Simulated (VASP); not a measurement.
Wanted: the native input for a VASP 6.6.1 run.

| Quantity | Value |
| --- | --- |
| Task | single point |
| Functional | PBEsol |
| Dispersion | D3(BJ) |
| Potentials or basis | VASP PAW PBE potentials, release 64 (Al) |
| Cutoff | 520 eV |
| k mesh | 15 × 15 × 1 |
| Occupations | methfessel-paxton, width 0.1 eV |
| Spin | no spin polarisation |
| Dipole correction | yes |
| Further INCAR settings | ALGO = Normal; EDIFF = 1e-07; NBANDS = 14 |

The structure of Al lies in POSCAR:

```
Al
1.0
    2.9070539512      0.0000000000      0.0000000000
   -1.4535269756      2.5175825719      0.0000000000
    0.0000000000      0.0000000000     29.0596183011
Al
4
Direct
    0.3333333333      0.6666666667      0.5472160738
    1.0000000000      0.0000000000      0.6237087135
    0.6666666667      0.3333333333      0.7023109207
    0.3333333333      0.6666666667      0.7812474723
```

The cell was built by a generator and needn't be a form met in nature.

One way to write it, as run:

INCAR

```
  ALGO = Normal
  DIPOL = 0.5 0.5 0.664
  EDIFF = 1E-7
  ENCUT = 520
  GGA = PS
  IDIPOL = 3
  ISIF = 2
  ISMEAR = 1
  IVDW = 12
  LASPH = T
  LCHARG = F
  LDIPOL = T
  LREAL = F
  LWAVE = F
  NBANDS = 14
  NELM = 100
  PREC = Accurate
  SIGMA = 0.1
```

KPOINTS

```
k-points
0
Gamma
  15 15 1
```

Potentials or basis: VASP PAW PBE potentials, release 64 (Al).

Launch:

```console
$ cat potpaw_PBE.64/Al/POTCAR > POTCAR
$ mpirun -np 1 vasp_std > vasp.out
```

Results of the run:

```yaml
Largest_force: 0.340 eV/Å
Band_gap_on_the_k_mesh: none (metal or under the smearing width)
Dispersion_energy_per_atom: -0.223 eV
```

Caveat: the PAW data sets were made with another functional, which shifts forces and pressure a little.

Run time: 110 s on 1 thread of Intel(R) Xeon(R) Platinum 8488C (Sapphire Rapids), on a shared host, peak memory 0.35 GiB.
